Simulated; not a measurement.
**Band structure of SbRh**

```xyz
2
Lattice="0.0000 2.7120 2.7120 2.7120 0.0000 2.7120 2.7120 2.7120 0.0000" Properties=species:S:1:pos:R:3 pbc="T T T"
Rh    0.0000    0.0000    0.0000
Sb    2.7120    2.7120    2.7120
```

Atoms are numbered in the order listed.

The structure comes from a relaxation in the same program, started in the rocksalt type, and has space group Fm-3m. Whether it is a known phase or the ground state wasn't checked.

Spin–orbit coupling is left out, though it moves levels of the heavy atoms by tenths of an eV or more.

The calculation used DFT, PBE, all-electron LAPW, scalar-relativistic.

Settings: a Γ-centred 12×12×12 k mesh, Fermi–Dirac smearing of 0.08 eV, basis error target 0.25 meV/atom, no spin polarisation.

Points in fractions of the reciprocal vectors of this cell: Γ (0, 0, 0), X (0.5, 0, 0.5), U (0.625, 0.25, 0.625), K (0.375, 0.375, 0.75), L (0.5, 0.5, 0.5), W (0.5, 0.25, 0.75). The path joins them by straight lines in the order Γ–X–U–K–Γ–L–W–X; legs that retrace an earlier one aren't tabulated. Energies are in eV from the Fermi level.

Question: Metal or insulator at this level of theory?

Answer: No gap opens: metallic or semimetallic.

Question: Tabulate bands 22 to 28, counted from the lowest band of the run, along the path.

Answer: 
```
k (1/Å)  point  band 22  band 23  band 24  band 25  band 26  band 27  band 28
   0.00      Γ    -2.31    -2.20    -2.20     1.77     1.77     1.77     7.01
   0.29           -2.35    -2.35    -2.14     1.65     1.65     1.79     7.97
   0.58           -2.30    -2.30    -2.01     1.03     1.03     1.86     5.39
   0.87           -1.92    -1.92    -1.87    -0.04    -0.04     1.13     3.18
   1.16      X    -1.81    -1.20    -1.20    -1.06    -1.06    -0.05     2.98
   1.26           -2.08    -1.22    -1.21    -1.17    -0.73    -0.05     3.23
   1.36           -2.49    -1.50    -1.24    -1.08    -0.14    -0.08     3.81
   1.47           -2.87    -1.66    -1.29    -0.94    -0.11     0.53     4.43
   1.57      U    -3.19    -1.66    -1.36    -0.74    -0.16     1.24     4.89
   1.75           -3.44    -1.48    -1.35    -0.79     0.02     1.09     5.86
   1.92           -3.62    -1.42    -1.19    -0.95     0.49     0.52     7.64
   2.10           -3.44    -1.48    -1.35    -0.79     0.02     1.09     5.86
   2.28      K    -3.19    -1.66    -1.36    -0.74    -0.16     1.24     4.89
   2.58           -3.70    -1.64    -1.40    -0.22     0.09     3.52     5.50
   2.89           -3.25    -1.97    -1.65     0.11     1.05     4.65     6.61
   3.20           -2.61    -2.21    -2.07     0.86     1.64     2.89     7.92
   3.51      Γ    -2.31    -2.20    -2.20     1.77     1.77     1.77     7.01
   3.76           -2.57    -2.19    -2.19     0.81     2.29     2.29     7.56
   4.01           -3.21    -1.94    -1.94    -0.34     3.36     3.36     6.34
   4.26           -3.71    -1.66    -1.66    -0.75     4.44     4.44     5.18
   4.51      L    -3.89    -1.53    -1.53    -0.82     4.74     5.05     5.05
   4.71           -3.82    -1.54    -1.52    -0.86     3.30     3.89     5.67
   4.92           -3.67    -1.51    -1.47    -0.92     1.75     2.10     6.50
   5.12           -3.62    -1.42    -1.19    -0.95     0.49     0.52     7.64
   5.33      W    -3.94    -1.20    -0.84    -0.84    -0.45    -0.16     8.09
   5.47           -3.72    -1.20    -0.94    -0.82    -0.49    -0.13     6.46
   5.62           -3.12    -1.20    -1.06    -0.89    -0.60    -0.09     4.77
   5.76           -2.33    -1.20    -1.16    -1.00    -0.82    -0.06     3.49
   5.91      X    -1.81    -1.20    -1.20    -1.06    -1.06    -0.05     2.98
```

The run behind this (2 atoms in its input) needed 11 s of wall time on one thread (processor not recorded). The program was a development build.
